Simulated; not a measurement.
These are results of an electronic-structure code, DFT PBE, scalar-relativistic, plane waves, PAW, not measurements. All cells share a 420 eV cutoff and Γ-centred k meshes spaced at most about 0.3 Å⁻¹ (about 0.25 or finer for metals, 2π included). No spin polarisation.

Each guess is relaxed in cell and atoms at zero pressure, on a coarse mesh first where it starts far from rest and then on a converged one. The steps can't lower the symmetry of the start, but it can rise. Energies are static (0 K, no zero-point motion).

Two unrelaxed guesses for Zr2NbN3:

A.

```yaml
crystal:
  lattice:
    - [4.19462, 0.00000, 0.00000]
    - [-2.09731, 3.63265, 0.00000]
    - [0.00000, 0.00000, 6.35352]
  atoms:
    - { symbol: Zr, position: [0.33333, 0.66667, 0.20523] }
    - { symbol: Zr, position: [0.66667, 0.33333, 0.20523] }
    - { symbol: Nb, position: [0.00000, 0.00000, 0.52013] }
    - { symbol: N, position: [0.50000, 0.00000, 0.94687] }
    - { symbol: N, position: [0.00000, 0.50000, 0.94687] }
    - { symbol: N, position: [0.50000, 0.50000, 0.94687] }
```

B.

```yaml
crystal:
  lattice:
    - [3.00054, 0.00000, 0.00000]
    - [0.00000, 3.00054, 0.00000]
    - [0.00000, 0.00000, 11.16562]
  atoms:
    - { symbol: Zr, position: [0.50000, 0.50000, 0.86814] }
    - { symbol: Zr, position: [0.50000, 0.50000, 0.13186] }
    - { symbol: Nb, position: [0.00000, 0.00000, 0.00000] }
    - { symbol: N, position: [0.00000, 0.00000, 0.66477] }
    - { symbol: N, position: [0.00000, 0.00000, 0.33523] }
    - { symbol: N, position: [0.50000, 0.50000, 0.50000] }
```

Question: Which guess leads to the lower structure, and by how much?

Answer: A ends lower, by 135 meV/atom. A: P6mm at 16.1 Å³/atom → P6/mmm at 12.9 Å³/atom; B: P4/mmm at 16.8 Å³/atom → P4/mmm at 15.0 Å³/atom. Counting N atoms around Nb and Zr (those within 1.25 times the shortest such distance or 1.15 times the sum of covalent radii; a plus sign parts nearer from farther groups), the end of A has Zr 6, Nb 6 and the end of B has Zr 1+4, Nb 2. End of A. Conventional cell: a = 5.410 Å, c = 3.061 Å. Around Zr lie 6 N at 2.19 Å, 5 Zr at 3.06–3.12 Å and 6 Nb at 3.48 Å; around Nb lie 6 N at 2.70 Å, 2 Nb at 3.06 Å and 12 Zr at 3.48 Å; N is surrounded by 4 Zr at 2.19 Å, 4 N at 2.70 Å and 2 Nb at 2.70 Å. End of B. Conventional cell: a = 3.152 Å, c = 9.044 Å. Around Zr lie 1 N at 1.92 Å, 4 N at 2.29 Å, 4 Zr at 3.15 Å and 4 Nb at 3.43 Å; around Nb lie 2 N at 2.06 Å, 4 Nb at 3.15 Å and 8 Zr at 3.43 Å; N on a site of symmetry 4mm is surrounded by 1 Nb at 2.06 Å and 4 Zr at 2.29 Å; 1 more site not described.

Ends held by symmetry can be saddle points. Neither end is the lowest form computed: that has space group P-4m2 (No. 115) and lies 96 meV/atom below the better end. Some structure types and database cells were kept out of the candidates from the start, so a known form may be missing.
